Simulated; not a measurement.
Level of theory: DFT PBE, scalar-relativistic, plane waves, PAW. Settings: cutoff 420 eV, Γ-centred meshes spaced at most about 0.3 Å⁻¹, and about 0.25 Å⁻¹ or finer for metals (2π included), Gaussian smearing. No spin polarisation.

Energies over the elements count from the elements' standard structures at the same level, with no fitted energy shifts.

All energies are static (0 K, no zero-point motion). Only the structures computed here compete, so a lower one can exist. Spin–orbit coupling, which can matter for Hf and W, is left out.

A search for HfB₂W₃ gave 4 distinct relaxed structures. Coordination counts B atoms around Hf and W (those within 1.25 times the shortest such distance or 1.15 times the sum of covalent radii; the shortest distance is added where it is long for a bond; a slash parts the counts of unlike sites). Cells relaxed within their symmetry can be saddle points.

Question: Which structure of HfB₂W₃ came out lowest?

Answer: The one with space group P6/mmm (No. 191), reached from: NdB2Rh3 type (P6/mmm). It has a = 5.402 Å, c = 3.367 Å, 14.2 Å³/atom, no gap on the mesh. Around Hf lie 6 B at 3.12 Å, 12 W at 3.18 Å and 2 Hf at 3.37 Å; B has 6 W at 2.29 Å, 3 Hf at 3.12 Å and 3 B at 3.12 Å; W has 4 B at 2.29 Å, 4 W at 2.70 Å, 4 Hf at 3.18 Å and 2 W at 3.37 Å. Its energy over the elements is −0.06 eV/atom. Whether it is stable depends on the other phases of the system, which aren't compared here. An observed structure of this formula, if there is one, may be missing.

```xyz
6
Lattice="5.4016 0.0000 0.0000 -2.7008 4.6780 0.0000 0.0000 0.0000 3.3666" Properties=species:S:1:pos:R:3 pbc="T T T"
Hf    0.0000    0.0000    0.0000
B     0.0000    3.1186    0.0000
B     2.7008    1.5593    0.0000
W     2.7008    0.0000    1.6833
W     1.3504    2.3390    1.6833
W    -1.3504    2.3390    1.6833
```

Question: How much higher is the P6/mmm structure with 26.8 Å³/atom and coordination Hf 2, W 2/6 from 3.4 Å (reached from: random cell)?

Answer: 2.43 eV/atom. It has no gap on its mesh.

Question: How much higher is the P-4m2 structure with 14.3 Å³/atom and coordination Hf 4, W 4 (reached from: Li3MnAs2 type (P-4m2))?

Answer: 0.31 eV/atom. It has no gap on its mesh.

Some candidate types were left out of the draw beforehand, so a known form may be missing.
